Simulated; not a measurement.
# SiTe2: the cell at several levels of theory, part 2 of 2

The system is SiTe2 in the 3R-MoS2-type structure, a generated structure that needn't be the ground state.

Plane waves.

### Step 3. Relaxation with r2SCAN+rVV10

Start: the result of step 2.

The input, input.yaml:

```yaml
crystal:
  lattice:
    - [1.9058123643, 1.1003212815, 5.9902587434]
    - [-1.9058123643, 1.1003212815, 5.9902587434]
    - [0.0, -2.200642563, 5.9902587434]
  atoms:
    - { symbol: Si, position: [-0.001075097, -0.001075097, -0.001075097] }
    - { symbol: Te, position: [0.4316944467, 0.4316944467, 0.4316944467] }
    - { symbol: Te, position: [0.2360473169, 0.2360473169, 0.2360473169] }
kpoints:
  mp_grid: { grid: [8, 8, 8] }
hamiltonian:
  xc: r2scan
  dispersion: rvv10
scf:
  occupations: { method: fermi_dirac, width: 0.02 }
relax:
  f_tol: 0.005
  cell: {}
```

Started as:

```sh
$ dft run input.yaml --threads 2 --pin off --max-ram 2211MiB --backend cpu --events-out ev --progress --plain --runs-dir out
```

The log of the run:

```text
Warning: RAYON_NUM_THREADS=2 ignored (pool sized by the plan → 2); use --threads N
basis.fft_grid_basis auto: the FFT boxes are laid along the combinations [[1, 0, -1], [0, 1, -1], [0, 0, 1]] of the cell's own vectors, 3.812, 3.812 and 6.382 Å long. The dense box has 32×32×54 points. Along the cell's own vectors, as sized, it would have 54×54×54, 2.85 times as many. Of the 6 symmetry operations that the crystal satisfies within crystal.symmetry.tolerance (time reversal apart; of a slab, those that keep its plane) the dense box along the cell's own vectors carries 6, and the one as laid loses 4 of those. basis.fft_grid_basis: typed keeps the cell's own vectors: state it where this run's energies or levels are differenced outside the engine with another run's, or held beside a run that keeps those vectors.
Engine: dft, aarch64-unknown-linux-gnu
Pseudopotentials: kind: paw
Pseudopotential: Si, paw, valence charge 4, recommended cutoff 500 eV (meta_gga), Si.paw
Pseudopotential: Te, paw, valence charge 16, recommended cutoff 500 eV (meta_gga), Te.paw
Functional definition: r2SCAN+rVV10
  parameter k0 = 0.174
  parameter k1 = 0.065
  parameter a1 = 4.9479
  exchange = r2scan_x(k0 = k0, k1 = k1, a1 = a1)
  correlation = r2scan_c + rvv10(11.95, 0.0093)
Crystal: 3 atoms, lattice volume = 75.370 Å³
Basis set: ecut = 500 eV, 1887 PW (Γ), FFT grids on a1−a3, a2−a3, a3, exchange–correlation on 128×128×216 points (64 copies of the dense FFT grid, shifted against one another)
Bands: 22, of which v1, the nominal top of the filled ones, is band 18 counted from 1 (17 counted from 0)
Symmetry: 6 space group operations
Space group: R3m (ITA 160), of the structure as read, at distance tolerance 4.2e-5 Å
k-points: 65 of 512 (time reversal used)
Non-local potential: Si, projectors of the file, l = 0: 2, l = 1: 2, l = 2: 2
Non-local potential: Te, projectors of the file, l = 0: 2, l = 1: 2, l = 2: 2, l = 3: 2
PAW form: soft (Blöchl's): semilocal exchange-correlation on the pseudo side does not see the compensation charge
rVV10 density: all electrons in the spheres
PAW frozen core: Si, regenerated for the run's functional (the file was generated under x = pbe(κ = 0.804, μ = 0.2195149727645171), c = pbe(β = 0.06672455060314922))
PAW frozen core: Te, regenerated for the run's functional (the file was generated under x = pbe(κ = 0.804, μ = 0.2195149727645171), c = pbe(β = 0.06672455060314922))
PAW one-centre angular grid: Si, 302 points (default); XC on 160 Gauss nodes
PAW one-centre angular grid: Te, 590 points (default); XC on 160 Gauss nodes
Initial density: superposition of atomic densities (neutral atoms: chi_scale 0, normalization atom), corrected by the library's trained network
Initial wavefunctions: pseudopotential atomic-orbital guess
Functional: x = r2scan, c = r2scan + rvv10(b = 11.95, C = 0.0093); τ floored in thin density (d = 2e-4 eV/Å³)
SCF iter   1: F=—  HF=-14623.308089 eV  |F-HF|=—  |Δ(HF+E_count)|=         —  Δρ=4.41e-3  dr2=2.83e-2  dr2_τ=2.78e-3  ethr=1.77e-3  ⟨swp⟩=6.9  Hψ=7424  notcnv=0
preconditioner: auto → Resta (q_TF=auto, 2.412 Å⁻¹)  ε∞=4.9  [insulator: Δε(μ)=0.074 eV  Ē_g=8.674 eV  σ=0.020 eV  W_gap=0.60  n_scr=22 (ndim 8)  ℏωp=17.1 eV  f_vac=0.000  D(μ)=1.70/eV (n_scr^D=8)  ε∞_Penn≈4.9]
SCF iter   2: F=—  HF=-14623.334646 eV  |F-HF|=—  |Δ(HF+E_count)|=   2.66e-2  Δρ=2.51e-3  dr2=4.71e-3  dr2_τ=5.12e-5  ethr=7.87e-5  ⟨swp⟩=3.0  Hψ=2898  notcnv=0  defer=5
SCF iter   3: F=—  HF=-14623.335095 eV  |F-HF|=—  |Δ(HF+E_count)|=   4.49e-4  Δρ=8.37e-4  dr2=3.54e-4  dr2_τ=1.38e-5  ethr=1.31e-5  ⟨swp⟩=3.0  Hψ=2850  notcnv=0  defer=5
SCF iter   4: F=—  HF=-14623.335157 eV  |F-HF|=—  |Δ(HF+E_count)|=   6.24e-5  Δρ=2.12e-4  dr2=3.02e-5  dr2_τ=3.10e-7  ethr=9.82e-7  ⟨swp⟩=2.0  Hψ=1817  notcnv=0  defer=5
SCF iter   5: F=—  HF=-14623.335167 eV  |F-HF|=—  |Δ(HF+E_count)|=   9.71e-6  Δρ=4.09e-5  dr2=1.50e-6  dr2_τ=4.02e-8  ethr=8.39e-8  ⟨swp⟩=2.0  Hψ=1867  notcnv=0  defer=5
SCF iter   6: F=-14623.335167 eV  HF=-14623.335167 eV  |F-HF|=3.69e-9  |Δ(HF+E_count)|=   3.53e-7  Δρ=9.38e-6  dr2=8.65e-8  dr2_τ=1.49e-9  ethr=2.78e-10  ⟨swp⟩=3.7  Hψ=6086  notcnv=0
SCF 1 converged in 6 iterations: F = -14623.335167 eV  dr2 = 8.65e-8
relax step   1: F+E_penalty+E_count = -14623.33516733 eV  Δ(F+E_penalty+E_count) = +0.000e0 eV  max|allowed force component| = 9.094e-2 eV/Å  Δτ_max = 0.0000 Å  P = +1.784 GPa  Ω = 75.370 Å³  (6 SCF iters, dr2 threshold 1.00e-7 eV, accepted)
Crystal: 3 atoms, lattice volume = 80.067 Å³
Basis set: ecut = 500 eV, 2051 PW (Γ), FFT grids on a1−a3, a2−a3, a3, exchange–correlation on 128×128×216 points (64 copies of the dense FFT grid, shifted against one another)
rVV10 density: all electrons in the spheres
Initial density: handed on by an earlier stage of this run
Initial wavefunctions: those handed on with the density
iter 1 solved again at ethr=3.83e-5 eV; its pass at ethr=3.10e-3 eV (dr2=1.38e-2 eV) is discarded
SCF iter   1: F=—  HF=-14623.220461 eV  |F-HF|=—  |Δ(HF+E_count)|=         —  Δρ=2.28e-3  dr2=1.48e-2  dr2_τ=5.48e-2  ethr=3.83e-5  ⟨swp⟩=2.0  Hψ=8579  notcnv=0
automatic band count: iteration 1 solves 21 bands in place of 22: the levels show a gap, and the empty bands left out lie too high to hold charge; the band table lists the bands solved (type scf.n_extra_bands for more)
preconditioner: auto → Kerker (q_TF=auto, 2.388 Å⁻¹)  [metal: Δε(μ)=0.007 eV  Ē_g=7.846 eV  σ=0.020 eV  W_gap=0.08  n_scr=22 (ndim 8)  ℏωp=16.6 eV  f_vac=0.001  D(μ)=3.28/eV (n_scr^D=28)]
SCF iter   2: F=—  HF=-14623.336450 eV  |F-HF|=—  |Δ(HF+E_count)|=   1.16e-1  Δρ=1.51e-3  dr2=9.09e-3  dr2_τ=1.11e-5  ethr=3.83e-5  ⟨swp⟩=8.1  Hψ=6081  notcnv=0  defer=2
automatic band count: iteration 2 solves 22 bands in place of 21: the levels no longer show a gap clear of their residuals, so the SCF keeps every band
SCF iter   3: F=—  HF=-14623.334988 eV  |F-HF|=—  |Δ(HF+E_count)|=   1.46e-3  Δρ=5.41e-4  dr2=3.13e-4  dr2_τ=2.21e-5  ethr=2.52e-5  ⟨swp⟩=3.0  Hψ=2447  notcnv=0  defer=2
SCF iter   4: F=—  HF=-14623.335066 eV  |F-HF|=—  |Δ(HF+E_count)|=   7.78e-5  Δρ=2.44e-4  dr2=1.10e-4  dr2_τ=1.05e-6  ethr=8.70e-7  ⟨swp⟩=2.0  Hψ=2528  notcnv=0  defer=2
SCF iter   5: F=—  HF=-14623.335068 eV  |F-HF|=—  |Δ(HF+E_count)|=   2.25e-6  Δρ=8.02e-5  dr2=1.65e-5  dr2_τ=1.05e-7  ethr=3.06e-7  ⟨swp⟩=2.0  Hψ=1699  notcnv=0  defer=2
SCF iter   6: F=—  HF=-14623.335068 eV  |F-HF|=—  |Δ(HF+E_count)|=   6.98e-7  Δρ=2.23e-5  dr2=7.81e-7  dr2_τ=5.98e-9  ethr=4.58e-8  ⟨swp⟩=2.0  Hψ=1805  notcnv=0  defer=2
SCF iter   7: F=-14623.335068 eV  HF=-14623.335068 eV  |F-HF|=2.45e-9  |Δ(HF+E_count)|=   9.76e-8  Δρ=6.36e-6  dr2=6.10e-8  dr2_τ=4.43e-10  ethr=8.33e-10  ⟨swp⟩=5.0  Hψ=4918  notcnv=0
SCF 2 converged in 7 iterations: F = -14623.335068 eV  dr2 = 6.10e-8
relax step   2: F+E_penalty+E_count = -14623.33506760 eV  Δ(F+E_penalty+E_count) = +9.973e-5 eV  max|allowed force component| = 1.941e-1 eV/Å  Δτ_max = 0.0505 Å  P = -1.126 GPa  Ω = 80.067 Å³  energy of the carried Pulay correction = -5.093e-4 eV  (7 SCF iters, dr2 threshold 3.00e-7 eV, accepted)
Crystal: 3 atoms, lattice volume = 77.958 Å³
Basis set: ecut = 500 eV, 1967 PW (Γ), FFT grids on a1−a3, a2−a3, a3, exchange–correlation on 128×128×216 points (64 copies of the dense FFT grid, shifted against one another)
rVV10 density: all electrons in the spheres
iter 1 solved again at ethr=1.34e-5 eV; its pass at ethr=3.10e-3 eV (dr2=4.83e-3 eV) is discarded
SCF iter   1: F=—  HF=-14623.333751 eV  |F-HF|=—  |Δ(HF+E_count)|=         —  Δρ=1.27e-3  dr2=5.04e-3  dr2_τ=1.48e-2  ethr=1.34e-5  ⟨swp⟩=2.0  Hψ=8812  notcnv=0
preconditioner: auto → Kerker (q_TF=auto, 2.399 Å⁻¹)  [metal: Δε(μ)=0.016 eV  Ē_g=8.482 eV  σ=0.020 eV  W_gap=0.20  n_scr=22 (ndim 8)  ℏωp=16.8 eV  f_vac=0.000  D(μ)=2.43/eV (n_scr^D=22)]
SCF iter   2: F=—  HF=-14623.349476 eV  |F-HF|=—  |Δ(HF+E_count)|=   1.57e-2  Δρ=6.83e-4  dr2=1.45e-3  dr2_τ=4.80e-6  ethr=1.34e-5  ⟨swp⟩=2.0  Hψ=2210  notcnv=0
SCF iter   3: F=—  HF=-14623.349376 eV  |F-HF|=—  |Δ(HF+E_count)|=   9.95e-5  Δρ=2.24e-4  dr2=1.58e-4  dr2_τ=1.31e-6  ethr=4.04e-6  ⟨swp⟩=2.0  Hψ=1704  notcnv=0
SCF iter   4: F=—  HF=-14623.349361 eV  |F-HF|=—  |Δ(HF+E_count)|=   1.52e-5  Δρ=9.08e-5  dr2=1.34e-5  dr2_τ=1.57e-7  ethr=4.38e-7  ⟨swp⟩=2.0  Hψ=1765  notcnv=0
SCF iter   5: F=—  HF=-14623.349362 eV  |F-HF|=—  |Δ(HF+E_count)|=   3.37e-7  Δρ=2.95e-5  dr2=1.15e-6  dr2_τ=2.70e-8  ethr=3.72e-8  ⟨swp⟩=2.0  Hψ=1822  notcnv=0
SCF iter   6: F=-14623.349362 eV  HF=-14623.349362 eV  |F-HF|=1.78e-8  |Δ(HF+E_count)|=   8.83e-8  Δρ=8.85e-6  dr2=1.26e-7  dr2_τ=1.26e-9  ethr=8.33e-10  ⟨swp⟩=5.0  Hψ=4954  notcnv=0
SCF 3 converged in 6 iterations: F = -14623.349362 eV  dr2 = 1.26e-7
relax step   3: F+E_penalty+E_count = -14623.34936167 eV  Δ(F+E_penalty+E_count) = -1.429e-2 eV  max|allowed force component| = 2.951e-2 eV/Å  Δτ_max = 0.0279 Å  P = -0.037 GPa  Ω = 77.958 Å³  energy of the carried Pulay correction = -2.844e-4 eV  (6 SCF iters, dr2 threshold 3.00e-7 eV, accepted)
Crystal: 3 atoms, lattice volume = 77.821 Å³
rVV10 density: all electrons in the spheres
iter 1 solved again at ethr=9.51e-8 eV; its pass at ethr=3.10e-3 eV (dr2=3.42e-5 eV) is discarded
SCF iter   1: F=—  HF=-14623.349271 eV  |F-HF|=—  |Δ(HF+E_count)|=         —  Δρ=1.31e-4  dr2=3.82e-5  dr2_τ=2.37e-4  ethr=9.51e-8  ⟨swp⟩=2.1  Hψ=8273  notcnv=0
preconditioner: auto → Kerker (q_TF=auto, 2.399 Å⁻¹)  [metal: Δε(μ)=0.008 eV  Ē_g=8.485 eV  σ=0.020 eV  W_gap=0.10  n_scr=22 (ndim 8)  ℏωp=16.8 eV  f_vac=0.000  D(μ)=2.44/eV (n_scr^D=22)]
SCF iter   2: F=—  HF=-14623.349503 eV  |F-HF|=—  |Δ(HF+E_count)|=   2.33e-4  Δρ=7.90e-5  dr2=1.29e-5  dr2_τ=5.62e-8  ethr=9.51e-8  ⟨swp⟩=2.0  Hψ=1950  notcnv=0
SCF iter   3: F=—  HF=-14623.349504 eV  |F-HF|=—  |Δ(HF+E_count)|=   1.95e-7  Δρ=2.39e-5  dr2=1.30e-6  dr2_τ=1.98e-8  ethr=3.57e-8  ⟨swp⟩=2.0  Hψ=1728  notcnv=0
SCF iter   4: F=—  HF=-14623.349504 eV  |F-HF|=—  |Δ(HF+E_count)|=   2.04e-8  Δρ=1.04e-5  dr2=1.60e-7  dr2_τ=1.20e-9  ethr=3.60e-9  ⟨swp⟩=2.0  Hψ=1759  notcnv=0
SCF iter   5: F=-14623.349504 eV  HF=-14623.349504 eV  |F-HF|=1.67e-9  |Δ(HF+E_count)|=   4.53e-9  Δρ=2.94e-6  dr2=1.33e-8  dr2_τ=8.93e-11  ethr=1.51e-10  ⟨swp⟩=5.0  Hψ=4874  notcnv=0
SCF 4 converged in 5 iterations: F = -14623.349504 eV  dr2 = 1.33e-8
relax step   4: F+E_penalty+E_count = -14623.34950364 eV  Δ(F+E_penalty+E_count) = -1.420e-4 eV  max|allowed force component| = 6.787e-3 eV/Å  Δτ_max = 0.0037 Å  P = +0.019 GPa  Ω = 77.821 Å³  energy of the carried Pulay correction = -2.696e-4 eV  (5 SCF iters, dr2 threshold 5.44e-8 eV, accepted)
Crystal: 3 atoms, lattice volume = 77.845 Å³
rVV10 density: all electrons in the spheres
iter 1 solved again at ethr=2.51e-8 eV; its pass at ethr=3.10e-3 eV (dr2=9.05e-6 eV) is discarded
SCF iter   1: F=—  HF=-14623.349480 eV  |F-HF|=—  |Δ(HF+E_count)|=         —  Δρ=6.76e-5  dr2=8.09e-6  dr2_τ=3.25e-5  ethr=2.51e-8  ⟨swp⟩=2.2  Hψ=8093  notcnv=0
preconditioner: auto → Kerker (q_TF=auto, 2.399 Å⁻¹)  [metal: Δε(μ)=0.046 eV  Ē_g=8.484 eV  σ=0.020 eV  W_gap=0.42  n_scr=22 (ndim 8)  ℏωp=16.8 eV  f_vac=0.000  D(μ)=2.53/eV (n_scr^D=22)]
SCF iter   2: F=—  HF=-14623.349512 eV  |F-HF|=—  |Δ(HF+E_count)|=   3.20e-5  Δρ=4.83e-5  dr2=3.79e-6  dr2_τ=1.25e-8  ethr=2.25e-8  ⟨swp⟩=2.0  Hψ=1950  notcnv=0
SCF iter   3: F=—  HF=-14623.349512 eV  |F-HF|=—  |Δ(HF+E_count)|=   3.19e-7  Δρ=1.29e-5  dr2=2.59e-7  dr2_τ=8.88e-9  ethr=1.05e-8  ⟨swp⟩=2.1  Hψ=1769  notcnv=0
SCF iter   4: F=—  HF=-14623.349512 eV  |F-HF|=—  |Δ(HF+E_count)|=   5.01e-9  Δρ=7.82e-6  dr2=7.60e-8  dr2_τ=5.18e-10  ethr=7.20e-10  ⟨swp⟩=2.5  Hψ=2148  notcnv=0
SCF iter   5: F=—  HF=-14623.349512 eV  |F-HF|=—  |Δ(HF+E_count)|=   6.76e-9  Δρ=1.76e-6  dr2=6.58e-9  dr2_τ=6.39e-11  ethr=2.11e-10  ⟨swp⟩=2.0  Hψ=1884  notcnv=0
SCF iter   6: F=-14623.349512 eV  HF=-14623.349512 eV  |F-HF|=1.82e-12  |Δ(HF+E_count)|=   1.08e-9  Δρ=7.42e-7  dr2=5.15e-10  dr2_τ=7.25e-12  ethr=8.00e-12  ⟨swp⟩=5.0  Hψ=4880  notcnv=0
SCF 5 converged in 6 iterations: F = -14623.349512 eV  dr2 = 5.15e-10
relax step   5: F+E_penalty+E_count = -14623.34951238 eV  Δ(F+E_penalty+E_count) = -8.737e-6 eV  max|allowed force component| = 4.995e-3 eV/Å  Δτ_max = 0.0017 Å  P = +0.004 GPa  Ω = 77.845 Å³  energy of the carried Pulay correction = -2.722e-4 eV  (6 SCF iters, dr2 threshold 2.88e-9 eV, accepted)
rVV10 density: all electrons in the spheres
Initial wavefunctions: pseudopotential atomic-orbital guess (no wavefunctions were taken with the density)
iter 1 solved again at ethr=2.02e-7 eV; its pass at ethr=3.10e-3 eV (dr2=7.28e-5 eV) is discarded
SCF iter   1: F=—  HF=-14623.349796 eV  |F-HF|=—  |Δ(HF+E_count)|=         —  Δρ=3.90e-5  dr2=5.37e-8  dr2_τ=2.64e-7  ethr=2.02e-7  ⟨swp⟩=3.0  Hψ=11085  notcnv=0
SCF iter   2: F=—  HF=-14623.349804 eV  |F-HF|=—  |Δ(HF+E_count)|=   8.41e-6  Δρ=1.97e-5  dr2=1.37e-8  dr2_τ=8.24e-8  ethr=1.49e-10  ⟨swp⟩=2.9  Hψ=2816  notcnv=0
SCF iter   3: F=—  HF=-14623.349806 eV  |F-HF|=—  |Δ(HF+E_count)|=   1.41e-6  Δρ=2.98e-6  dr2=7.26e-10  dr2_τ=1.59e-9  ethr=3.80e-11  ⟨swp⟩=2.0  Hψ=1954  notcnv=0
SCF iter   4: F=—  HF=-14623.349806 eV  |F-HF|=—  |Δ(HF+E_count)|=   2.85e-8  Δρ=3.71e-7  dr2=4.83e-11  dr2_τ=2.31e-11  ethr=2.02e-12  ⟨swp⟩=2.0  Hψ=1958  notcnv=0
SCF iter   5: F=-14623.349806 eV  HF=-14623.349806 eV  |F-HF|=3.64e-12  |Δ(HF+E_count)|=  3.24e-10  Δρ=5.58e-8  dr2=6.15e-12  dr2_τ=9.93e-14  ethr=1.00e-12  ⟨swp⟩=6.3  Hψ=6553  notcnv=0
SCF 6 converged in 5 iterations: F = -14623.349806 eV  dr2 = 6.15e-12
relax step   6: F+E_penalty+E_count = -14623.34980592 eV  Δ(F+E_penalty+E_count) = -2.935e-4 eV  max|allowed force component| = 5.002e-3 eV/Å  Δτ_max = 0.0000 Å  P = +0.006 GPa  Ω = 77.845 Å³  stress off target by 1.39e-2 GPa  SCF on the basis re-selected at this cell (its energy is not comparable with the rows above)  (5 SCF iters)
basis re-selected at this cell: Δ(F+E_penalty+E_count) = -2.935e-4 eV, ΔP = +0.002 GPa vs the last step (what re-selecting the basis moved, of the pressure what is left beyond the Pulay correction that the steps carried, after the strain that the cell walked since its last selection, with what the two solves' SCF thresholds leave and, on support functions, any second-order correction that the steps lacked; it is no measure of the basis error at this ecutwfc). This SCF's stress stands 1.39e-2 GPa from its target on what of the cell is left free (relax.cell.stress_tol is 5.00e-2 GPa) and its largest allowed force component is 5.00e-3 eV/Å (relax.f_tol is 5.00e-3 eV/Å): not within both, so this SCF does not close the relaxation
rVV10 density: all electrons in the spheres
iter 1 solved again at ethr=4.92e-9 eV; its pass at ethr=3.10e-3 eV (dr2=1.77e-6 eV) is discarded
SCF iter   1: F=—  HF=-14623.349807 eV  |F-HF|=—  |Δ(HF+E_count)|=         —  Δρ=2.41e-5  dr2=1.73e-6  dr2_τ=1.43e-6  ethr=4.92e-9  ⟨swp⟩=2.0  Hψ=7153  notcnv=0
SCF iter   2: F=—  HF=-14623.349808 eV  |F-HF|=—  |Δ(HF+E_count)|=   1.11e-6  Δρ=1.62e-5  dr2=7.79e-7  dr2_τ=1.06e-9  ethr=4.81e-9  ⟨swp⟩=1.7  Hψ=1552  notcnv=0
SCF iter   3: F=—  HF=-14623.349808 eV  |F-HF|=—  |Δ(HF+E_count)|=   8.41e-8  Δρ=4.69e-6  dr2=4.98e-8  dr2_τ=7.10e-10  ethr=2.16e-9  ⟨swp⟩=2.0  Hψ=1665  notcnv=0
SCF iter   4: F=—  HF=-14623.349808 eV  |F-HF|=—  |Δ(HF+E_count)|=   3.62e-9  Δρ=2.60e-6  dr2=9.09e-9  dr2_τ=8.56e-11  ethr=1.38e-10  ⟨swp⟩=2.2  Hψ=1806  notcnv=0
SCF iter   5: F=-14623.349808 eV  HF=-14623.349808 eV  |F-HF|=4.91e-11  |Δ(HF+E_count)|=  8.13e-10  Δρ=5.94e-7  dr2=3.94e-10  dr2_τ=6.16e-12  ethr=4.34e-12  ⟨swp⟩=3.3  Hψ=5267  notcnv=0
SCF 7 converged in 5 iterations: F = -14623.349808 eV  dr2 = 3.94e-10
relax step   7: F+E_penalty+E_count = -14623.34980807 eV  Δ(F+E_penalty+E_count) = -2.151e-6 eV  max|allowed force component| = 5.874e-5 eV/Å  Δτ_max = 0.0005 Å  P = +0.005 GPa  Ω = 77.845 Å³  (5 SCF iters, dr2 threshold 1.56e-9 eV, accepted)
rVV10 density: all electrons in the spheres
iter 1 solved again at ethr=2.03e-7 eV; its pass at ethr=3.10e-3 eV (dr2=7.30e-5 eV) is discarded
SCF iter   1: F=—  HF=-14623.349808 eV  |F-HF|=—  |Δ(HF+E_count)|=         —  Δρ=9.25e-7  dr2=7.12e-10  dr2_τ=3.34e-11  ethr=2.03e-7  ⟨swp⟩=3.0  Hψ=11085  notcnv=0
eigensolver tolerance schedule: the retry pair's looser diagonalisation over-reported the residual by 102539.22 of it (diagonalisation noise at an unbounded share of the residual, at the tolerance the schedule requests for it); recorded, not acted on — ethr = c·dr2/N_el stays at c = 1.0e-1
SCF iter   2: F=—  HF=-14623.349808 eV  |F-HF|=—  |Δ(HF+E_count)|=   1.69e-7  Δρ=4.87e-7  dr2=2.87e-10  dr2_τ=2.36e-11  ethr=1.98e-12  ⟨swp⟩=4.0  Hψ=4183  notcnv=0
SCF iter   3: F=—  HF=-14623.349808 eV  |F-HF|=—  |Δ(HF+E_count)|=  1.82e-11  Δρ=3.32e-7  dr2=1.70e-10  dr2_τ=9.32e-13  ethr=1.00e-12  ⟨swp⟩=1.0  Hψ=1430  notcnv=0
SCF iter   4: F=-14623.349808 eV  HF=-14623.349808 eV  |F-HF|=5.46e-12  |Δ(HF+E_count)|=  1.46e-11  Δρ=1.01e-7  dr2=1.12e-11  dr2_τ=4.56e-13  ethr=1.00e-12  ⟨swp⟩=5.2  Hψ=7181  notcnv=0
SCF 8 converged in 4 iterations: F = -14623.349808 eV  dr2 = 1.12e-11
relax step   8: F+E_penalty+E_count = -14623.34980807 eV  Δ(F+E_penalty+E_count) = -9.277e-11 eV  max|allowed force component| = 5.622e-5 eV/Å  Δτ_max = 0.0000 Å  P = +0.005 GPa  Ω = 77.845 Å³  stress off target by 1.26e-2 GPa  SCF on the basis re-selected at this cell (its energy is not comparable with the rows above)  (4 SCF iters)
basis re-selected at this cell: Δ(F+E_penalty+E_count) = -9.277e-11 eV, ΔP = -0.000 GPa vs the last step (what re-selecting the basis moved, of the pressure what is left beyond the Pulay correction that the steps carried, after the strain that the cell walked since its last selection, with what the two solves' SCF thresholds leave and, on support functions, any second-order correction that the steps lacked; it is no measure of the basis error at this ecutwfc). This SCF's stress stands 1.26e-2 GPa from its target on what of the cell is left free (relax.cell.stress_tol is 5.00e-2 GPa) and its largest allowed force component is 5.62e-5 eV/Å (relax.f_tol is 5.00e-3 eV/Å): within both
SCF converged after 4 iterations
Free energy (F): -14623.349808 eV
Harris-Foulkes:  -14623.349808 eV  (|F-HF|=5.46e-12)
Internal energy: -14623.346607 eV  (E = F + TS)
E sigma→0 (E₀):  -14623.348207 eV
Entropy (-TS):   -0.003201 eV (-1.067 meV/atom)
Fermi energy:    9.910032 eV
--- Per-component energies (eV) ---
  E_band       = -499.002818
  E_kinetic    = 399.397121
  E_local      = -2459.585265  (includes V_loc(G=0)·N_el)
  E_nonlocal   = -596.593951
  E_hartree    = 1599.135522
  E_xc         = -276.868220
  E_vxc        = -271.972413  (∫ρ·V_xc dr)
  E_paw        = -9891.383223  (= ΣΔE_a)
  E_vpaw       = -784.167850  (= ΣTr[D̂ρ^β])
  E_aug_tail   = 0.000040  (compensation charges beyond the density's cutoff)
  E_vtau       = 15.648449  (kinetic-family band-sum trace: ∫τ·v_τ [+ j·A + Jᵃ·Aᵃ] dr)
  E_ewald      = -3397.941908
  E_core_change = 0.493278  (= ΣΔE_core)
  E_smearing   = -0.003201  (= −TS)
  E_closure    = 0.000000  (closes the sum)
  Σ components = -14623.349808   (vs F -14623.349808, Δ=0.00e0)
--- Forces (eV/Å), atoms counted from 1 ---
  atom   1  Si     0.00000000     0.00000000     0.00004815
  atom   2  Te    -0.00000000    -0.00000000    -0.00005657
  atom   3  Te     0.00000000     0.00000000     0.00000737
  max |Σ_I F_I| component: 1.05e-6 eV/Å
--- Stress (GPa, compression-positive) ---
        0.000785       0.000000       0.000000
        0.000000       0.000785      -0.000000
        0.000000       0.000000       0.012580
  P = ⅓ Tr σ = 0.0047 GPa (0.047 kbar)
--- Relaxed structure (6 steps of the walk, 6 accepted, 2 SCFs on fresh bases) ---
  F+E_penalty+E_count = -14623.34980807 eV   max|allowed force component| = 5.622e-5 eV/Å   (the final SCF, on the basis selected at the relaxed cell)
  cell:  # Å, volume = 77.8450 Å³
    - [1.928658871701121, 1.1135117187516024, 6.041280754398989]
    - [-1.928658871701121, 1.1135117187516024, 6.041280754398989]
    - [-5.521988074364774e-18, -2.227023437503204, 6.041280754398989]
  atoms:
    - { symbol: Si, position: [-0.0012317407237425837, -0.001231740723742584, -0.001231740723742584] }
    - { symbol: Te, position: [0.43083176297944353, 0.43083176297944353, 0.43083176297944353] }
    - { symbol: Te, position: [0.23706664434429925, 0.23706664434429925, 0.23706664434429928] }
```

Run time: 2 min. Hardware: 2 threads of Arm Neoverse V1, shared host; peak memory 0.63 GiB.

The steps:

```csv
step,energy change (meV/atom),largest force (eV/Å),pressure (GPa),volume (Å³/atom)
1,0.0,0.0909,1.78,25.123
2,0.0,0.1941,-1.13,26.689
3,-4.7,0.0295,-0.04,25.986
4,-4.8,0.0068,0.02,25.940
5,-4.8,0.0050,0.00,25.948
6,-4.9,0.0050,0.01,25.948
7,-4.9,0.0001,0.00,25.948
8,-4.9,0.0001,0.00,25.948
```

Step 6 solves the same cell on a plane-wave basis chosen anew, so the energy can jump there without a move.

The table lists every geometry solved, with passes on a fresh basis, whose energies don't compare exactly with the rows above.

|  | before | after | change |
| --- | --- | --- | --- |
| a (Å) | 3.812 | 3.857 | +1.20 % |
| c (Å) | 17.971 | 18.124 | +0.85 % |
| volume (Å³/atom) | 25.123 | 25.948 | +3.28 % |
| shortest distance (Å) | 2.799 | 2.815 | +0.60 % |
| space group | R3m | R3m | same |

### Step 4. The cells side by side

What follows sums up all 2 parts.

| level | a (Å) | c (Å) | volume (Å³/atom) | space group | SCF geometries |
| --- | --- | --- | --- | --- | --- |
| PBE-D3(BJ) | 3.812 | 17.971 | 25.123 | R3m | 14 |
| r2SCAN+rVV10 | 3.857 | 18.124 | 25.948 | R3m | 8 |

The first relaxation changed the volume by +22.2 % from the start. The volume runs from PBE-D3(BJ) (least) to r2SCAN+rVV10 (most), a spread of 3.3 %, or 1.1 % in length if all axes shared it alike.
